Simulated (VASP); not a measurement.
# CCl₂: constrained RPA: how the levels kept from screening move one pair's Coulomb integrals

CCl₂, molecule in box, 3 atoms in the cell. PBE, constrained RPA for the effective Coulomb interaction; PAW potentials Cl_GW, C_GW (PBE set).

Room added around the molecule (Å): 8; Target states: HOMO and LUMO; Empty bands asked for: 266; Cutoff of the response function (eV): 80.

## Input

INCAR.step1:
```
SYSTEM = CCl2
ENCUT = 420
PREC = Accurate
ISMEAR = -1
SIGMA = 0.02
LASPH = .TRUE.
EDIFF = 1E-7
GGA = PE
ALGO = Normal
NELM = 150
LWAVE = .TRUE.
LCHARG = .FALSE.
```

INCAR.step2, as INCAR.step1 but for:
```
- NELM = 150
+ NELM = 40
+ NELMIN = 12
+ NBANDS = 275
+ LOPTICS = .TRUE.
```

INCAR.step3:
```
SYSTEM = CCl2
ENCUT = 420
PREC = Accurate
ISMEAR = -1
SIGMA = 0.02
LASPH = .TRUE.
GGA = PE
ALGO = CRPA
NBANDS = 276
ENCUTGW = 80
PRECFOCK = Fast
LOCALIZED_BASIS = BLOCH
LWAVE = .FALSE.
LCHARG = .FALSE.
NTARGET_STATES = 9 10
```

INCAR.step4, as INCAR.step3 but for:
```
+ NCRPA_BANDS = 9 10
```

INCAR.step5 to INCAR.step6 change the same tag again: NCRPA_BANDS = 8 9 10 11, 7 8 9 10 11 12.

KPOINTS:
```
k-points
0
Gamma
  1 1 1
```

POSCAR:
```
CCl2
1.0
   10.2400000000      0.0000000000      0.0000000000
    0.0000000000      9.5000000000      0.0000000000
    0.0000000000      0.0000000000      9.1000000000
Cl C
2 1
Direct
    0.6094628900      0.4480000000      0.5603736300
    0.3905371100      0.5789263200      0.4396263700
    0.4660742100      0.4210736800      0.4687142900
```

Commands (each step's output is kept before the next begins):
```
cat potpaw_PBE.64/Cl_GW/POTCAR potpaw_PBE.64/C_GW/POTCAR > POTCAR
cp INCAR.step1 INCAR
mpirun -np 4 vasp_std > vasp.out
cp INCAR.step2 INCAR
mpirun -np 4 vasp_std > vasp.out
cp INCAR.step3 INCAR
mpirun -np 4 vasp_std > vasp.out
rm WFULL*.tmp
cp INCAR.step4 INCAR
mpirun -np 4 vasp_std > vasp.out
rm WFULL*.tmp
cp INCAR.step5 INCAR
mpirun -np 4 vasp_std > vasp.out
rm WFULL*.tmp
cp INCAR.step6 INCAR
mpirun -np 4 vasp_std > vasp.out
```

## Result

- Smallest screened Coulomb mean in the table (eV): 7.81
- Largest (eV): 7.96

The same integrals with different levels kept from screening:

| Transitions left out of the screening | Number of target states | Screened Coulomb mean (eV) | Screened exchange between states (eV) | Bare exchange between states (eV) |
|---|---|---|---|---|
| nothing | 2 | 7.81 | 0.35 | 0.83 |
| HOMO and LUMO (bands 9 to 10) | 2 | 7.81 | 0.58 | 0.83 |
| HOMO-1 to LUMO+1 (bands 8 to 11) | 2 | 7.82 | 0.58 | 0.83 |
| HOMO-2 to LUMO+2 (bands 7 to 12) | 2 | 7.96 | 0.58 | 0.83 |

Target levels:

| Band | Energy (eV) | Occupation |
|---|---|---|
| 9 | -5.69 | 1.00 |
| 10 | -3.88 | 0.00 |

VASP 6.6.1 took 389 s on 4 cores (AMD EPYC 7R13 (Zen 3)), a shared host.
